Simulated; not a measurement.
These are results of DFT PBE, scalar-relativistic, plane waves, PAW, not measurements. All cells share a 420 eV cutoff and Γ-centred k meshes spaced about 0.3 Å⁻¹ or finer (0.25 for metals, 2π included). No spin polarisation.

All energies are static (0 K, no zero-point motion).

Two forms of ScIn₂Sb₃ were relaxed alike.

A.

```
CELL_PARAMETERS angstrom
4.31565 0.00000 0.00000
0.00000 4.31565 0.00000
0.00000 0.00000 8.83598
ATOMIC_POSITIONS crystal
Sc 0.00000 0.00000 0.35051
In 0.50000 0.00000 0.98295
In 0.00000 0.50000 0.98295
Sb 0.50000 0.00000 0.61150
Sb 0.00000 0.50000 0.61150
Sb 0.50000 0.50000 0.27539
```

B.

```
CELL_PARAMETERS angstrom
4.27146 0.00000 0.00000
0.00000 4.27146 0.00000
0.00000 0.00000 8.98478
ATOMIC_POSITIONS crystal
Sc 0.00000 0.00000 0.00000
In 0.00000 0.50000 0.63971
In 0.50000 0.00000 0.36029
Sb 0.00000 0.50000 0.28207
Sb 0.50000 0.00000 0.71793
Sb 0.50000 0.50000 0.00000
```

Question: Which is lower in energy, and by how much?

Answer: B is lower, by 14 meV/atom. A has space group P4mm (No. 99), 27.4 Å³/atom and no gap on its mesh; B has space group P-4m2 (No. 115), 27.3 Å³/atom and no gap. Counting Sb atoms around In and Sc (those within 1.25 times the shortest such distance or 1.15 times the sum of covalent radii, 1.27 where that leaves under three; a plus sign parts nearer from farther groups), A has Sc 8, In 3 and B has Sc 4+4, In 5. A holds Sb–Sb nets (shortest 3.05 Å); in B the shortest Sb–Sb distance is 3.31 Å, near bonding range too. Both come from trial cells of a structure search, whose lowest cell (P3m1, 33.4 Å³/atom) lies 38 meV/atom below the lower of the two.

The k mesh leaves some 4 meV/atom of noise in the energy of each metallic cell. Spin–orbit coupling, which can matter for Sb, is left out. Trial moments fell under 0.15 μB along the way in P4mm and P-4m2; another start might hold them. Cells relaxed within their symmetry can be saddle points. Some candidate types were left out of the draw beforehand, so a known form may be missing.

Wall times with 6 atoms in the input, where recorded: PBE single point (2 runs), 10 to 12 s each; PBE cell relaxation (3 runs), 77 s to 2 min each. They ran on one thread of AMD EPYC 9R45 (Zen 5). Launch command: `dft run input.yaml --threads 1 --pin off --max-ram 2560MiB --backend cpu --events-out ev --progress --plain --runs-dir out`. Each time covers all that its run computed. The hosts were shared, and the program was a development build.
